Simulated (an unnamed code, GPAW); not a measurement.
## A script for AlGaAs2 (PBE in single-zeta orbitals)

These are simulated results from GPAW 26.7.0, not measurements. The cell was built from a prototype and was relaxed with r2SCAN in plane waves (unnamed code). It may be hypothetical. All runs are without spin polarisation.

The symmetry is R3m (No. 160, trigonal); a = 4.013 Å, c = 19.637 Å in the conventional setting, 22.83 Å³ an atom. Al has 4 As at 2.45–2.46 Å; Ga has 4 As at 2.46 Å; As has 3 Al at 2.45 Å and 1 Ga at 2.46 Å; As has 1 Al at 2.46 Å and 3 Ga at 2.46 Å.

The basis is minimal: single zeta, one radial function for each shell that the log's basis lists. It describes the filled bands fairly and the empty ones poorly.

run.py reads:

```python
import json
from ase import Atoms
from gpaw import GPAW, PW, FermiDirac

atoms = Atoms(['Al', 'Ga', 'As', 'As'],
              cell=[[2.00669, 1.158563, 6.545701], [-2.00669, 1.158563, 6.545701], [0.0, -2.317127, 6.545701]],
              scaled_positions=[[1.000326, 0.000326, 0.000326], [0.499828, 0.499828, 0.499828], [0.37473, 0.37473, 0.37473], [0.875116, 0.875116, 0.875116]],
              pbc=True)
calc = GPAW(mode='lcao', basis='sz(dzp)', h=0.2, xc='PBE', kpts={'size': (6, 6, 6), 'gamma': True},
            occupations=FermiDirac(0.02), maxiter=100, legacy_gpaw=True, txt='gpaw.txt')
atoms.calc = calc
res = {'energy': atoms.get_potential_energy(force_consistent=True)}
res['electrons'] = calc.get_number_of_electrons()
res['k'] = calc.get_ibz_k_points().tolist()
res['levels'] = [calc.get_eigenvalues(kpt=i).tolist() for i in range(len(res['k']))]
points = [[0.0, 0.0, 0.0], [-0.5, -0.5, -0.5], [-0.5, -0.187552, -0.812448], [-0.187552, 0.187552, -0.5], [0.0, 0.0, -0.5], [0.0, 0.343776, -0.343776], [-0.343776, 0.0, -0.656224], [-0.5, 0.0, -0.5]]
bands = calc.fixed_density(kpts=points, symmetry='off', txt='bands.txt')
res['points'] = [bands.get_eigenvalues(kpt=i).tolist() for i in range(len(points))]
json.dump(res, open('results.json', 'w'))
print('free energy (eV):', round(res['energy'], 5))
```

Command: `python run.py`.

The log gpaw.txt, trimmed of paths, versions and times, then the last line on the terminal. An iter line gives the energy in eV and the logarithms of the changes of orbitals (plane waves alone) and density (c: converged):

```
___ ___ ___ _ _ _
 |   |   |_  | | | |

 | | | | | . | | | |

 |__ |  _|___|_____|  26.7.0
 |___|_|

Input parameters:
  basis: sz(dzp)
  h: 0.2
  kpts: {gamma: True,
         size: (6, 6, 6)}
  maxiter: 100
  mode: lcao
  occupations: {fixmagmom: False,
                name: fermi-dirac,
                width: 0.02}
  xc: PBE

System changes: positions, numbers, cell, pbc, initial_charges, initial_magmoms

Initialize ...

species:
  Al:
    name:    Aluminium
    Z:       13.0
    valence: 3
    core:    10
    charge:  0.0  # [|e|]
    compensation charges:
      type: gauss
      rc: 0.34  # [Å]
      lmax: 2
    cutoffs:
      filter: 1.91  # [Å]
      core: 2.36  # [Å]
    projectors
    | kind |    occ | energy [eV] | rcut [Å] |

    |------|--------|-------------|----------|

    |   3s |  2.000 |      -7.753 |    1.085 |

    |   3p |  1.000 |      -2.712 |    1.085 |

    |    s |        |      19.459 |    1.085 |

    |    p |        |      24.499 |    1.085 |

    |    d |        |       0.000 |    1.085 |

    LCAO basis set for Al:
      Name: sz(dzp)
      Number of radial functions: 2
      Number of spherical harmonics: 4
        l=0, rc=7.8750 Bohr: 3s-sz confined orbital
        l=1, rc=10.4219 Bohr: 3p-sz confined orbital
      Number of RI-basis functions 0

  Ga:
    name:    Gallium
    Z:       31.0
    valence: 3
    core:    28
    charge:  0.0  # [|e|]
    compensation charges:
      type: gauss
      rc: 0.37  # [Å]
      lmax: 2
    cutoffs:
      filter: 2.06  # [Å]
      core: 4.17  # [Å]
    projectors
    | kind |    occ | energy [eV] | rcut [Å] |

    |------|--------|-------------|----------|

    |   4s |  2.000 |      -8.945 |    1.164 |

    |   4p |  1.000 |      -2.580 |    1.164 |

    |    s |        |      18.266 |    1.164 |

    |    p |        |      24.631 |    1.164 |

    |    d |        |       0.000 |    1.164 |

    LCAO basis set for Ga:
      Name: sz(dzp)
      Number of radial functions: 2
      Number of spherical harmonics: 4
        l=0, rc=7.2656 Bohr: 4s-sz confined orbital
        l=1, rc=10.3438 Bohr: 4p-sz confined orbital
      Number of RI-basis functions 0

  As:
    name:    Arsenic
    Z:       33.0
    valence: 5
    core:    28
    charge:  0.0  # [|e|]
    compensation charges:
      type: gauss
      rc: 0.33  # [Å]
      lmax: 2
    cutoffs:
      filter: 1.87  # [Å]
      core: 2.96  # [Å]
    projectors
    | kind |    occ | energy [eV] | rcut [Å] |

    |------|--------|-------------|----------|

    |   4s |  2.000 |     -14.487 |    1.058 |

    |   4p |  3.000 |      -5.196 |    1.058 |

    |    s |        |      12.725 |    1.058 |

    |    p |        |      22.016 |    1.058 |

    |    d |        |       0.000 |    1.058 |

    LCAO basis set for As:
      Name: sz(dzp)
      Number of radial functions: 2
      Number of spherical harmonics: 4
        l=0, rc=6.1250 Bohr: 4s-sz confined orbital
        l=1, rc=7.9531 Bohr: 4p-sz confined orbital
      Number of RI-basis functions 0

Reference energy: -182494.041994  # eV

Spin-paired calculation

Convergence criteria:
 Maximum [total energy] change in last 3 cyles: 0.0005 eV / valence electron
 Maximum integral of absolute [dens]ity change: 0.0001 electrons / valence electron
 Maximum integral of absolute [eigenst]ate change: 4e-08 eV^2 / valence electron
 Maximum number of scf [iter]ations: 100
 (Square brackets indicate name in SCF output, whereas a 'c' in
 the SCF output indicates the quantity has converged.)

Symmetries present (total): 2

  ( 1  0  0)  ( 0  1  0)
  ( 0  1  0)  ( 1  0  0)
  ( 0  0  1)  ( 0  0  1)

216 k-points: 6 x 6 x 6 Monkhorst-Pack grid + [1/12,1/12,1/12]
68 k-points in the irreducible part of the Brillouin zone
       k-points in crystal coordinates                weights
   0:     0.00000000    0.00000000    0.00000000          1/216
   1:     0.00000000    0.00000000    0.16666667          2/216
   2:     0.00000000    0.00000000    0.33333333          2/216
   3:     0.00000000    0.00000000    0.50000000          1/216
   4:     0.16666667   -0.16666667    0.00000000          2/216
   5:     0.16666667   -0.16666667    0.16666667          4/216
   6:     0.16666667   -0.16666667    0.33333333          4/216
   7:     0.16666667   -0.16666667    0.50000000          2/216
   8:     0.16666667    0.00000000   -0.33333333          4/216
   9:     0.16666667    0.00000000   -0.16666667          4/216
          ...
  67:     0.50000000    0.50000000    0.50000000          1/216

Wave functions: LCAO
  Diagonalizer: Serial LAPACK
  Atomic Correction: dense with blas
  Data-type: complex

Occupation numbers: Fermi-Dirac:
  width: 0.0200  # eV

Eigensolver
   LCAO using direct dense diagonalizer

Densities:
  Coarse grid: 16*16*16 grid
  Fine grid: 32*32*32 grid
  Total Charge: 0.000000

Density mixing:
  Method: separate
  Backend: msr1
  Linear mixing parameter: 0.05
  old densities: 10
  Width of damping distribution: 1.1
  Damping of long wavelength oscillations: 20

Hamiltonian:
  XC and Coulomb potentials evaluated on a 32*32*32 grid
  Using the PBE Exchange-Correlation functional
  Interpolation: tri-quintic (5. degree polynomial)
  Poisson solver: FastPoissonSolver using
    Stencil: 12*3+1=37 point O(h^6) finite-difference Laplacian
    FFT axes: [np.int64(0), np.int64(1), np.int64(2)]
    FST axes: []

XC parameters: PBE with 2 nearest neighbor stencil

Total number of cores used: 1

Number of atoms: 4
Number of atomic orbitals: 16
Number of bands in calculation: 14
Number of valence electrons: 16
Bands to converge: occupied
Positions:
   0 Al     2.006690    1.158563    6.552103    ( 0.0000,  0.0000,  0.0000)
   1 Ga    -0.000000   -0.000000    9.815174    ( 0.0000,  0.0000,  0.0000)
   2 As    -0.000000   -0.000000    7.358612    ( 0.0000,  0.0000,  0.0000)
   3 As    -0.000000   -0.000001   17.184743    ( 0.0000,  0.0000,  0.0000)

Unit cell:
           periodic     x           y           z      points  spacing
  1. axis:    yes    2.006690    1.158563    6.545701    16     0.2139
  2. axis:    yes   -2.006690    1.158563    6.545701    16     0.2139
  3. axis:    yes    0.000000   -2.317127    6.545701    16     0.2139

  Lengths:   6.943722   6.943722   6.943722
  Angles:   33.595413  33.595413  33.595407

Effective grid spacing dv^(1/3) = 0.2814

iter:   1   -15.196617        c
iter:   2   -15.169819        c -0.96
iter:   3   -15.043990        c -0.98
iter:   4   -15.041392        c -1.83
iter:   5   -15.041065c       c -2.37
iter:   6   -15.041060c       c -3.40
iter:   7   -15.041059c       c -3.76
iter:   8   -15.041059c       c -5.25c

Converged after 8 iterations.

Energy contributions relative to reference atoms: (reference = -182494.041994)

Kinetic:        +30.447445
Potential:      -24.865086
External:        +0.000000
XC:             -19.819434
Entropy (-ST):   -0.000000
Local:           -0.803984
SIC:             +0.000000
--------------------------
Free energy:    -15.041059
Extrapolated:   -15.041059

Showing only first 2 kpts
 Kpt  Band  Eigenvalues  Occupancy
  0     6      4.50182    2.00000
  0     7      4.50182    2.00000
  0     8      5.39518    0.00000
  0     9      6.49230    0.00000

  1     6      3.88529    2.00000
  1     7      3.98005    2.00000
  1     8      7.04113    0.00000
  1     9      7.81594    0.00000

Fermi level: 5.00334

Gap: 0.893 eV
Transition (v -> c):
  (s=0, k=0, n=7, [0.00, 0.00, 0.00]) -> (s=0, k=0, n=8, [0.00, 0.00, 0.00])
No difference between direct/indirect transitions

free energy (eV): -15.04106
```

The gap in the log is over the mesh alone; results.json adds the listed points. PBE in single-zeta orbitals gives a gap of 0.89 eV. On the same cell, plane-wave PBE (unnamed code, 8×8×8 k points and the special points) gives a gap of 0.88 eV and r2SCAN a gap of 1.34 eV; on shared hosts these took about 19 and 47 core-seconds on the 4-atom cell. Semilocal gaps usually lie below measured ones.

The runs are scalar-relativistic, without spin-orbit coupling.
